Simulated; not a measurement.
The elements of this relaxed trial crystal are hidden behind letters.

```
lattice vectors (Å)
   4.3299    0.0000    0.0000
   0.0000    4.3299    0.0000
   0.0000    0.0000   12.2305
fractional positions
X 0.0000 0.0000 0.5000
Z 0.0000 0.0000 0.0000
Z 0.5000 0.5000 0.2459
Z 0.5000 0.5000 0.7541
Q 0.0000 0.0000 0.2425
Q 0.5000 0.5000 0.5000
Q 0.0000 0.0000 0.7575
Q 0.5000 0.5000 0.0000
```

Computed with an electronic-structure code, DFT PBE, scalar-relativistic, plane waves, PAW. Plane waves to 420 eV, a 10×10×4 mesh through Γ for the 8-atom cell and 0.10 eV Gaussian smearing; no spin polarisation.

```
Space group                                : P4/mmm (No. 123)
Conventional cell                          : a = 4.330 Å, c = 12.230 Å
Volume per atom                            : 28.66 Å³
Density                                    : 6.13 g/cm³
Formation energy                           : −0.11 eV/atom
Gap on the 10×10×4 mesh of the 8-atom cell : 0.02 eV by band count, less than the smearing, so the run treats it as a metal
```

Energies are uncorrected and count from the elements' standard states at the same level.

Question: X is a p-block element of period 5, Z is a p-block element of period 4 and Q is a p-block element of period 5. Which elements are they?

Answer: X = Sn, Z = Ge, Q = Te, so the formula is SnGe3Te4. Density times volume gives a mean mass of 6.13 × 28.66/1.6605 = 105.8 u per atom, and this set has 105.9 u. Sn has 6 Te at 3.06–3.15 Å; around Ge on a site of symmetry 4/mmm lie 6 Te at 2.97–3.06 Å; Te on a site of symmetry 4mm is surrounded by 5 Ge at 2.97–3.06 Å and 1 Sn at 3.15 Å; 3 more sites not described. Other sets within the hints have nearly the same mass, so mass alone doesn't settle it; this one was computed.

These runs have no spin–orbit coupling, which can matter for Te. A later test with randomly moved atoms led to a structure 20 meV/atom lower, so this end is a saddle point or a shallow minimum.

Wall times with 8 atoms in the input, where recorded: PBE single point, 2.7 s; PBE cell relaxation, 31 s. They ran on 4 threads of Arm Neoverse V1. Launch command: `dft run input.yaml --threads 4 --pin off --max-ram 8192MiB --backend cpu --events-out ev --progress --plain --runs-dir out`. The times give a sense of scale, and aren't a controlled comparison. The hosts were shared, and the program was a development build.
